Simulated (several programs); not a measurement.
CdI2 (1T monolayer) from semi-empirical methods to plane-wave DFT

CdI2 (1T monolayer), relaxed with r2SCAN in the unnamed code, was computed with several methods. In-plane lattice: a = 4.290 Å, b = 4.290 Å, γ = 120.0°; thickness between the outer nuclei 3.43 Å. Cd is surrounded by 6 I at 3.01 Å; I is surrounded by 3 Cd at 3.01 Å. The cell comes from a prototype generator: it can be a known phase or a hypothetical one. Spin polarisation is off.

```
CELL_PARAMETERS angstrom
4.28995 0.00000 0.00000
-2.14497 3.71521 0.00000
0.00000 0.00000 30.57326
ATOMIC_POSITIONS crystal
Cd 0.00000 0.00000 0.29437
I 0.33333 0.66667 0.35044
I 0.66667 0.33333 0.23831
```
The sheet repeats along a and b alone.

Gaps and times are for a single point on this cell. Times are rough, from shared hosts (AMD EPYC 7R13 Processor; Arm Neoverse V1; NVIDIA H100 80GB HBM3), and each method has its own mesh and cell size. PM6 (MOPAC), PM7 (MOPAC), GFN1-xTB (tblite), GFN2-xTB (tblite) treat a cluster of cells at its zone centre, which samples few k points: where these miss a band edge, the gap comes out too large for that reason alone. Gaps from k meshes are read at a limited set of points (mesh, symmetry points, PBE's band edges), so each method's own least gap may be somewhat smaller. xTB and the PM methods were fitted mostly to molecules, and can miss a solid's gap by electronvolts. Minimal bases can be far off for gaps. Times of the plane-wave ladder aren't listed, since it ran on unlike processors and cards. GLLB-SC's gap includes the derivative discontinuity. d marks a direct gap, i an indirect one (no mark: not told apart).

| method | kind | gap (eV) | atoms computed | processor time |
| --- | --- | --- | --- | --- |
| PM6 (MOPAC) | semi-empirical | 5.93 | cluster | – |
| GFN1-xTB (tblite) | tight binding | 3.59 | cluster | – |
| GFN2-xTB (tblite) | tight binding | 4.38 | cluster | – |
| PM7 (MOPAC) | semi-empirical | 6.24 | cluster | – |
| PBE/single zeta (GPAW) | small basis | 3.06 d | 3 | – |
| light PBE (260 eV and a coarse mesh) | light plane-wave | 2.51 i | 3 | 7 s |
| PBE+SOC | semilocal | 2.19 i | 3 | – |
| LDA | semilocal | 2.33 i | 3 | – |
| PBE | semilocal | 2.50 i | 3 | – |
| HSE06 | hybrid | 3.47 i | 3 | – |
| GLLB-SC (GPAW) | model potential | 3.90 | 3 | – |
| r2SCAN | semilocal | 2.95 i | 3 | – |
| Hartree-Fock | exact exchange | 9.59 i | 3 | – |
| r2SCANh | hybrid | 3.54 i | 3 | – |
| PBE0 | hybrid | 4.16 i | 3 | – |
| HSE06+SOC | hybrid | 3.12 i | 3 | – |

Against HSE06 (3.47 eV) and with closed or daggered gaps left aside, the nearest gap at the points sampled is that of r2SCANh (+0.07 eV) and the farthest that of Hartree-Fock (+6.12 eV). HSE06 is only a yardstick of convenience, and nearness to it can be luck.

Only the rows marked +SOC include spin-orbit coupling.
